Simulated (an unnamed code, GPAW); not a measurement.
Ga3AsP2: GLLB-SC, run from Python

These are simulated results from GPAW 26.7.0, not measurements. The cell was built from a prototype and was relaxed with r2SCAN in plane waves (unnamed code). It may be hypothetical. All runs are without spin polarisation.

It is trigonal, P3m1 (No. 156); conventional cell a = 3.906 Å, c = 9.562 Å, 21.06 Å³ an atom. Around P lie 4 Ga at 2.36–2.38 Å; around As lie 4 Ga at 2.41–2.45 Å; around Ga lie 4 P at 2.36–2.38 Å; around Ga lie 3 P at 2.38 Å and 1 As at 2.45 Å; around Ga lie 1 P at 2.36 Å and 3 As at 2.41 Å.

GLLB-SC is a model potential. Its fundamental gap is the Kohn-Sham gap plus a derivative discontinuity, which the script evaluates at the band edges among the listed k points. Its total energy isn't variational and serves nothing here.

The script, run.py:

```python
import json
from ase import Atoms
from gpaw import GPAW, PW, FermiDirac

atoms = Atoms(['P', 'P', 'As', 'Ga', 'Ga', 'Ga'],
              cell=[[3.90596373, 0.0, 0.0], [-1.95298186, 3.38266381, 0.0], [0.0, 0.0, 9.56217958]],
              scaled_positions=[[0.0, 0.0, 0.003060282], [0.333333333, 0.666666667, 0.33052339], [0.666666667, 0.333333333, 0.66634226], [0.333333333, 0.666666667, 0.08324998], [0.666666667, 0.333333333, 0.410340251], [0.0, 0.0, 0.756483837]],
              pbc=True)
calc = GPAW(mode=PW(400), xc='GLLBSC', kpts={'size': (6, 6, 2), 'gamma': True},
            occupations=FermiDirac(0.02), maxiter=100, legacy_gpaw=True, txt='gpaw.txt')
atoms.calc = calc
res = {'energy': atoms.get_potential_energy(force_consistent=True)}
res['electrons'] = calc.get_number_of_electrons()
res['k'] = calc.get_ibz_k_points().tolist()
res['levels'] = [calc.get_eigenvalues(kpt=i).tolist() for i in range(len(res['k']))]
points = [[0.0, 0.0, 0.0], [0.5, 0.0, 0.0], [0.333333, 0.333333, 0.0], [0.0, 0.0, 0.5], [0.5, 0.0, 0.5], [0.333333, 0.333333, 0.5]]
bands = calc.fixed_density(kpts=points, symmetry='off', nbands=round(res['electrons']) // 2 + 6, convergence={'bands': -2}, txt='bands.txt')
res['points'] = [bands.get_eigenvalues(kpt=i).tolist() for i in range(len(points))]
homo, lumo = bands.get_homo_lumo()
potential = calc.hamiltonian.xc.response.calculate_discontinuity_potential(homo, lumo)
res['discontinuity'] = bands.hamiltonian.xc.response.calculate_discontinuity(potential)
json.dump(res, open('results.json', 'w'))
print('free energy (eV):', round(res['energy'], 5))
```

Command: `python run.py`.

The log gpaw.txt, trimmed of paths, versions and times, then the last line on the terminal. An iter line gives the energy in eV and the logarithms of the changes of orbitals (plane waves alone) and density (c: converged):

```
___ ___ ___ _ _ _
 |   |   |_  | | | |

 | | | | | . | | | |

 |__ |  _|___|_____|  26.7.0
 |___|_|

Input parameters:
  kpts: {gamma: True,
         size: (6, 6, 2)}
  maxiter: 100
  mode: {ecut: 400.0,
         name: pw}
  occupations: {fixmagmom: False,
                name: fermi-dirac,
                width: 0.02}
  xc: GLLBSC

System changes: positions, numbers, cell, pbc, initial_charges, initial_magmoms

Initialize ...

species:
  P:
    name:    Phosphorus
    Z:       15.0
    valence: 5
    core:    10
    charge:  0.0  # [|e|]
    compensation charges:
      type: gauss
      rc: 0.30  # [Å]
      lmax: 2
    cutoffs:
      filter: 1.69  # [Å]
      core: 1.81  # [Å]
    projectors
    | kind |    occ | energy [eV] | rcut [Å] |

    |------|--------|-------------|----------|

    |   3s |  2.000 |     -16.108 |    0.953 |

    |   3p |  3.000 |      -7.835 |    0.953 |

    |    s |        |      11.103 |    0.953 |

    |    p |        |      19.376 |    0.953 |

    |    d |        |       0.000 |    0.953 |

    Using partial waves for P as LCAO basis

  As:
    name:    Arsenic
    Z:       33.0
    valence: 5
    core:    28
    charge:  0.0  # [|e|]
    compensation charges:
      type: gauss
      rc: 0.33  # [Å]
      lmax: 2
    cutoffs:
      filter: 1.87  # [Å]
      core: 2.96  # [Å]
    projectors
    | kind |    occ | energy [eV] | rcut [Å] |

    |------|--------|-------------|----------|

    |   4s |  2.000 |     -16.478 |    1.058 |

    |   4p |  3.000 |      -7.456 |    1.058 |

    |    s |        |      10.734 |    1.058 |

    |    p |        |      19.755 |    1.058 |

    |    d |        |       0.000 |    1.058 |

    Using partial waves for As as LCAO basis

  Ga:
    name:    Gallium
    Z:       31.0
    valence: 3
    core:    28
    charge:  0.0  # [|e|]
    compensation charges:
      type: gauss
      rc: 0.37  # [Å]
      lmax: 2
    cutoffs:
      filter: 2.06  # [Å]
      core: 4.02  # [Å]
    projectors
    | kind |    occ | energy [eV] | rcut [Å] |

    |------|--------|-------------|----------|

    |   4s |  2.000 |      -9.380 |    1.164 |

    |   4p |  1.000 |      -3.146 |    1.164 |

    |    s |        |      17.831 |    1.164 |

    |    p |        |      24.065 |    1.164 |

    |    d |        |       0.000 |    1.164 |

    Using partial waves for Ga as LCAO basis

Reference energy: -238562.859355  # eV

Spin-paired calculation

Convergence criteria:
 Maximum [total energy] change in last 3 cyles: 0.0005 eV / valence electron
 Maximum integral of absolute [dens]ity change: 0.0001 electrons / valence electron
 Maximum integral of absolute [eigenst]ate change: 4e-08 eV^2 / valence electron
 Maximum number of scf [iter]ations: 100
 (Square brackets indicate name in SCF output, whereas a 'c' in
 the SCF output indicates the quantity has converged.)

Symmetries present (total): 1

  ( 1  0  0)
  ( 0  1  0)
  ( 0  0  1)

72 k-points: 6 x 6 x 2 Monkhorst-Pack grid + [1/12,1/12,1/4]
40 k-points in the irreducible part of the Brillouin zone
       k-points in crystal coordinates                weights
   0:     0.00000000    0.00000000    0.00000000          1/72
   1:     0.00000000    0.00000000    0.50000000          1/72
   2:     0.00000000    0.16666667    0.00000000          2/72
   3:     0.00000000    0.16666667    0.50000000          2/72
   4:     0.00000000    0.33333333    0.00000000          2/72
   5:     0.00000000    0.33333333    0.50000000          2/72
   6:     0.00000000    0.50000000    0.00000000          1/72
   7:     0.00000000    0.50000000    0.50000000          1/72
   8:     0.16666667   -0.33333333    0.00000000          2/72
   9:     0.16666667   -0.33333333    0.50000000          2/72
          ...
  39:     0.50000000    0.50000000    0.50000000          1/72

Wave functions: Plane wave expansion
  Cutoff energy: 400.000 eV
  Number of coefficients (min, max): 2256, 2324
  Pulay-stress correction: 0.000000 eV/Ang^3 (de/decut=0.000000)
  Using FFTW library
  ScaLapack parameters: grid=1x1, blocksize=None
  Wavefunction extrapolation:
    Improved wavefunction reuse through dual PAW basis

Occupation numbers: Fermi-Dirac:
  width: 0.0200  # eV

Eigensolver
   Davidson(niter=2)

Densities:
  Coarse grid: 20*20*45 grid
  Fine grid: 40*40*90 grid
  Total Charge: 0.000000

Density mixing:
  Method: separate
  Backend: msr1
  Linear mixing parameter: 0.05
  old densities: 10
  Width of damping distribution: 1.1
  Damping of long wavelength oscillations: 20

Hamiltonian:
  XC and Coulomb potentials evaluated on a 40*40*90 grid
  Using the GLLBSC Exchange-Correlation functional
  External potential:
    NoExternalPotential

XC parameters: GLLBSC functional being used consists of
  -----------------------------------------------------------------------
  | Weight | Module     | Description                                   |

  -----------------------------------------------------------------------
  |  1.000 | SCREENING  | GGA_X_PBE_SOL with 2 nearest neighbor stencil |

  |  1.000 | RESPONSE   | eps=0.0500 eV                                 |

  |  1.000 | XC         | GGA_C_PBE_SOL with 2 nearest neighbor stencil |

  -----------------------------------------------------------------------

Total number of cores used: 1

Number of atoms: 6
Number of atomic orbitals: 24
Number of bands in calculation: 19
Number of valence electrons: 24
Bands to converge: occupied

... initialized

Initializing position-dependent things.

Density initialized from atomic densities
Creating initial wave functions:
  19 bands from LCAO basis set
Positions:
   0 P      0.000000    0.000000    0.029263    ( 0.0000,  0.0000,  0.0000)
   1 P      0.000000    2.255109    3.160524    ( 0.0000,  0.0000,  0.0000)
   2 As     1.952982    1.127555    6.371684    ( 0.0000,  0.0000,  0.0000)
   3 Ga     0.000000    2.255109    0.796051    ( 0.0000,  0.0000,  0.0000)
   4 Ga     1.952982    1.127555    3.923747    ( 0.0000,  0.0000,  0.0000)
   5 Ga     0.000000    0.000000    7.233634    ( 0.0000,  0.0000,  0.0000)

Unit cell:
           periodic     x           y           z      points  spacing
  1. axis:    yes    3.905964    0.000000    0.000000    20     0.1691
  2. axis:    yes   -1.952982    3.382664    0.000000    20     0.1691
  3. axis:    yes    0.000000    0.000000    9.562180    45     0.2125

  Lengths:   3.905964   3.905964   9.562180
  Angles:   90.000000  90.000000 120.000000

Effective grid spacing dv^(1/3) = 0.1915

iter:   1   -27.421534
iter:   2   -28.568318   -1.15  -0.74
iter:   3   -27.658333   -1.35  -0.75
iter:   4   -27.912412   -1.76  -1.14
iter:   5   -28.026987   -2.52  -1.24
iter:   6   -28.178741   -2.52  -1.34
iter:   7   -28.165278   -3.09  -1.63
iter:   8   -28.149033   -3.60  -1.56
iter:   9   -28.145530   -3.28  -1.68
iter:  10   -28.134443   -4.55  -2.58
iter:  11   -28.121478   -4.73  -2.50
iter:  12   -28.115895   -5.35  -2.92
iter:  13   -28.115551c  -5.93  -3.42
iter:  14   -28.114673c  -6.80  -3.74
iter:  15   -28.114347c  -7.04  -3.87
iter:  16   -28.114358c  -7.86c -4.51c

Converged after 16 iterations.

Energy contributions relative to reference atoms: (reference = -238562.859355)

Kinetic:       +112.363328
Potential:      -99.837076
External:        +0.000000
XC:             -41.136493
Entropy (-ST):   -0.000000
Local:           +0.495882
SIC:             +0.000000
--------------------------
Free energy:    -28.114358
Extrapolated:   -28.114358

GLLBSC response reference energy: 4.34829 eV (from HOMO)

Showing only first 2 kpts
 Kpt  Band  Eigenvalues  Occupancy
  0    10      4.34814    2.00000
  0    11      4.34819    2.00000
  0    12      5.91851    0.00000
  0    13      6.00162    0.00000

  1    10      4.16622    2.00000
  1    11      4.16624    2.00000
  1    12      5.87306    0.00000
  1    13      6.51301    0.00000

Fermi level: 5.09454

Gap: 1.525 eV
Transition (v -> c):
  (s=0, k=0, n=11, [0.00, 0.00, 0.00]) -> (s=0, k=1, n=12, [0.00, 0.00, 0.50])
Direct/indirect transitions are different
Direct gap: 1.570 eV
Transition at: (s=0, k=0, n=11, [0.00, 0.00, 0.00])

free energy (eV): -28.11436
```

The gap in the log is over the mesh alone; results.json adds the listed points. GLLB-SC gives a gap of 2.08 eV (1.525 eV Kohn-Sham over the listed points plus 0.551 eV discontinuity). On the same cell, plane-wave PBE (unnamed code, 12×12×4 k points and the special points) gives a gap of 1.22 eV and r2SCAN a gap of 1.63 eV; on shared hosts these took about 16 and 33 core-seconds on the 6-atom cell. Semilocal gaps usually lie below measured ones.

Spin-orbit coupling is left out.
